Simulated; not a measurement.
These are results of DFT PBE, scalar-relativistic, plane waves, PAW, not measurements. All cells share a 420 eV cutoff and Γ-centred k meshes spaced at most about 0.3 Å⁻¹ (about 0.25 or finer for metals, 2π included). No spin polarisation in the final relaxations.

All energies are static (0 K, no zero-point motion). All come from trial cells, and lower structures may exist.

Problem. These unrelaxed guesses for Zn₃Se are each relaxed within their symmetry. Order them by the energy at which they end, lowest first.
A.

```xyz
4
Lattice="-2.6121 2.6121 2.6121 2.6121 -2.6121 2.6121 2.6121 2.6121 -2.6121" Properties=species:S:1:pos:R:3 pbc="T T T"
Zn    2.6121    0.0000    0.0000
Zn    0.0000    2.6121    0.0000
Zn    0.0000    0.0000    2.6121
Se    0.0000    0.0000    0.0000
```

B.

```xyz
8
Lattice="6.0633 0.0000 0.0000 -3.0317 5.2510 0.0000 0.0000 0.0000 4.8944" Properties=species:S:1:pos:R:3 pbc="T T T"
Zn    3.0317    3.4972    1.2236
Zn   -1.5128    4.3741    3.6708
Zn    1.5189    0.8769    1.2236
Zn    0.0000    1.7538    3.6708
Zn    4.5445    0.8769    1.2236
Zn    1.5128    4.3741    3.6708
Se    0.0000    3.5007    1.2236
Se    3.0317    1.7503    3.6708
```

C.

```xyz
8
Lattice="5.2645 0.0000 0.0000 0.0000 5.2645 0.0000 0.0000 0.0000 5.2645" Properties=species:S:1:pos:R:3 pbc="T T T"
Zn    1.3161    0.0000    2.6323
Zn    2.6323    3.9484    0.0000
Zn    3.9484    0.0000    2.6323
Zn    2.6323    1.3161    0.0000
Zn    0.0000    2.6323    3.9484
Zn    0.0000    2.6323    1.3161
Se    0.0000    0.0000    0.0000
Se    2.6323    2.6323    2.6323
```

D.

```xyz
4
Lattice="4.1868 0.0000 0.0000 0.0000 4.1868 0.0000 0.0000 0.0000 4.1868" Properties=species:S:1:pos:R:3 pbc="T T T"
Zn    2.0934    0.0000    2.0934
Zn    0.0000    2.0934    2.0934
Zn    2.0934    2.0934    0.0000
Se    0.0000    0.0000    0.0000
```

Solution. B (ends in P6_3/mmc, 0 meV/atom), A (ends in Im-3m, 86 meV/atom), D (ends in Pm-3m, 97 meV/atom), C (ends in Pm-3n, 160 meV/atom). Even the lowest end lies +0.04 eV/atom against the elements.

The k mesh leaves some 4 meV/atom of noise in the energy of each metallic cell. A magnetic state wasn't ruled out in cells without spin, among them Pm-3n. Cells relaxed within their symmetry can be saddle points. Some structure types and database cells were kept out of the candidates from the start, so a known form may be missing.

Run times: 4 of the runs behind this (PBE cell relaxation; inputs of 4 to 8 atoms) took 32 s to 3.3 min of wall time each, on one thread of Arm Neoverse V2. Launch command: `dft run input.yaml --threads 1 --pin off --max-ram 2560MiB --backend cpu --events-out ev --progress --plain --runs-dir out`. The hosts were shared, so the times are rough. The program was a development build.
